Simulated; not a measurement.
Method: DFT PBE, scalar-relativistic, plane waves, PAW. All cells share a 420 eV cutoff and Γ-centred k meshes spaced about 0.3 Å⁻¹ or finer (0.25 for metals, 2π included). No spin polarisation.

Temperature and zero-point effects are left out.

Two forms of CdTe3 were relaxed alike.

A.

```
CELL_PARAMETERS angstrom
-2.23129 2.23129 6.17154
2.23129 -2.23129 6.17154
2.23129 2.23129 -6.17154
ATOMIC_POSITIONS crystal
Cd 0.00000 0.00000 0.00000
Te 0.24641 0.24641 0.00000
Te 0.75359 0.75359 0.00000
Te 0.50000 0.50000 0.00000
```

B.

```
CELL_PARAMETERS angstrom
4.45698 0.00000 0.00000
0.00000 4.45698 0.00000
0.00000 0.00000 15.69774
ATOMIC_POSITIONS crystal
Cd 0.50000 0.50000 0.00000
Cd 0.00000 0.00000 0.00000
Te 0.50000 0.00000 0.88140
Te 0.00000 0.50000 0.11860
Te 0.00000 0.00000 0.60412
Te 0.00000 0.00000 0.39588
Te 0.50000 0.50000 0.60412
Te 0.50000 0.50000 0.39588
```

Question: Which form is favoured at zero pressure, and by what margin per atom?

Answer: A is lower, by 18 meV/atom. A has space group I4/mmm (No. 139), 30.7 Å³/atom and no gap on its mesh; B has space group P4/nmm (No. 129), 39.0 Å³/atom and no gap. Counting Te atoms around Cd (those within 1.25 times the shortest such distance or 1.15 times the sum of covalent radii), A has Cd 6 and B has Cd 4. In A, around Cd lie 6 Te at 3.04–3.16 Å; around Te on a site of symmetry 4mm lie 1 Cd at 3.04 Å and 5 Te at 3.13–3.16 Å; Te on a site of symmetry 4/mmm has 2 Te at 3.13 Å and 4 Cd at 3.16 Å. In B, Cd has 4 Te at 2.90 Å and 4 Cd at 3.15 Å; around Te on a site of symmetry 4mm lie 4 Cd at 2.90 Å; Te on a site of symmetry 2mm has 5 Te at 3.15–3.27 Å. Both come from trial cells of a structure search, whose lowest cell (Im-3m, 30.7 Å³/atom) lies 35 meV/atom below the lower of the two.

The k mesh leaves some 4 meV/atom of noise in the energy of each metallic cell. No dispersion correction is applied, so the spacing and binding between layers, chains or molecules are poorly described (P4/nmm), and this can change margins and order among such cells. These runs have no spin–orbit coupling, which can matter for Te. Cells relaxed within their symmetry can be saddle points. Some structure types and database cells were kept out of the candidates from the start, so a known form may be missing.

Form A lies below B, but neither is the ground state of the search, since the Im-3m cell is lower still. A is a simple-cubic-like framework in which Cd and Te share the sites, while B separates into a CdTe layer and a double slab of square Te nets. The Te–Te contacts in both, 3.13 Å and longer, are well beyond a normal single bond and suggest delocalised, electron-poor p bonding. Cd supplies too few electrons to fill the Te 5p shell, so without short, localised Te–Te bonds the p bands stay partly filled, consistent with the missing gap. In B the CdTe layer is charge-balanced by itself, so the metallic states probably belong to the Te slab. B's energy penalty may reflect the close Cd–Cd contacts in its edge-sharing layer, or equally the missing dispersion attraction across its wide interlayer spaces. The ordering doesn't show that CdTe3 is stable against separation into zinc-blende CdTe and trigonal Te, the outcome expected from the known chemistry of this system.

Timing: 3 of the runs behind this (PBE cell relaxation; inputs of 4 to 8 atoms) took 11 to 98 s of wall time each, on one thread of Intel Xeon 6975P-C (Granite Rapids). Launch command: `dft run input.yaml --threads 1 --pin off --max-ram 2560MiB --backend cpu --events-out ev --progress --plain --runs-dir out`. The hosts were shared, so the times are rough. The program was a development build.
